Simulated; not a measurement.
**Relaxing aluminium (dhcp)**

Theory: DFT, BLYP, plane waves (420 eV) with PAW, scalar-relativistic. The PAW files were generated under PBE, with cores re-solved for the functional.

k-point mesh 13×13×4, Fermi-Dirac smearing 0.1 eV, no spin polarisation. Cell and atoms relax.

Starting structure:

```xyz
4
Lattice="2.8635 0.0000 0.0000 -1.4317 2.4798 0.0000 0.0000 0.0000 9.3521" Properties=species:S:1:pos:R:3 pbc="T T T"
Al    0.0000    0.0000    0.0000
Al    0.0000    0.0000    4.6761
Al    0.0000    1.6532    2.3380
Al    1.4317    0.8266    7.0141
```

Question: The pressure at the start is 3.3 GPa. By how much does the volume change?

Answer: From 16.60 to 17.51 Å³ per atom, 5.5 %. The final cell has a = 2.883 Å, c = 9.733 Å (c/a = 3.377).

Question: How much energy does the relaxation gain?

Answer: 10.3 meV per atom.

Run time: the BLYP relaxation behind this (4 atoms in its input) took 22 s of wall time on 2 threads of Arm Neoverse N1. The host was shared with other jobs. The program was a development build.
